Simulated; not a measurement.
All numbers below come from DFT PBE, scalar-relativistic, plane waves, PAW, and for the lanthanide a 4f-in-core norm-conserving potential. All cells share a 690 eV cutoff and Γ-centred k meshes spaced at most about 0.3 Å⁻¹ (about 0.25 or finer for metals, 2π included). No spin polarisation in the final relaxations.

All energies are static (0 K, no zero-point motion). All come from trial cells, and lower structures may exist.

Task: Order these relaxed structures of TbBOs by energy, lowest first, with the energy over the lowest of them.
1.

```
CELL_PARAMETERS angstrom
3.65345 0.00000 0.00000
-1.82672 3.16398 0.00000
0.00000 0.00000 8.62148
ATOMIC_POSITIONS crystal
Tb 0.00000 0.00000 0.50000
Tb 0.00000 0.00000 0.00000
B 0.33333 0.66667 0.25000
B 0.66667 0.33333 0.75000
Os 0.33333 0.66667 0.75000
Os 0.66667 0.33333 0.25000
```

2.

```
CELL_PARAMETERS angstrom
3.66814 0.00000 0.00000
-1.83407 3.17670 0.00000
0.00000 0.00000 4.28994
ATOMIC_POSITIONS crystal
Tb 0.66667 0.33333 0.00000
B 0.00000 0.00000 0.50000
Os 0.33333 0.66667 0.50000
```

3.

```
CELL_PARAMETERS angstrom
3.86372 0.00000 0.00000
0.00000 3.86372 0.00000
0.00000 0.00000 7.28332
ATOMIC_POSITIONS crystal
Tb 0.00000 0.50000 0.31606
Tb 0.50000 0.00000 0.68394
B 0.00000 0.50000 0.86050
B 0.50000 0.00000 0.13950
Os 0.00000 0.00000 0.00000
Os 0.50000 0.50000 0.00000
```

4.

```
CELL_PARAMETERS angstrom
3.03045 0.00000 0.00000
0.00000 3.03045 0.00000
0.00000 0.00000 5.18057
ATOMIC_POSITIONS crystal
Tb 0.50000 0.50000 0.00000
B 0.50000 0.50000 0.50000
Os 0.00000 0.00000 0.50000
```

Result: 1 (0 meV/atom), 2 (45 meV/atom), 3 (131 meV/atom), 4 (355 meV/atom). Forms: 1 P6_3/mmc; 2 P-6m2; 3 matlockite type, P4/nmm; 4 P4/mmm. Counting B atoms around Os and Tb (those within 1.25 times the shortest such distance or 1.15 times the sum of covalent radii; a plus sign parts nearer from farther groups): cell 1 has Tb 6, Os 3; cell 2 has Tb 6, Os 3; cell 3 has Tb 4+1, Os 4; cell 4 has Tb 2, Os 4.

Spin–orbit coupling, which can matter for Os, is left out. Cells relaxed within their symmetry can be saddle points. Some types were kept out of the candidates beforehand, so the set may lack a known form.

The lanthanide is trivalent by construction, without f bands, f moments or other valences.

Cost: 4 of the runs behind this (PBE cell relaxation; inputs of 3 to 6 atoms) took 2.3 to 5.4 min of wall time each, on one thread of Arm Neoverse V1. Launch command: `dft run input.yaml --threads 1 --pin off --max-ram 2560MiB --backend cpu --events-out ev --progress --plain --runs-dir out`. The hosts were shared, and the program was a development build.
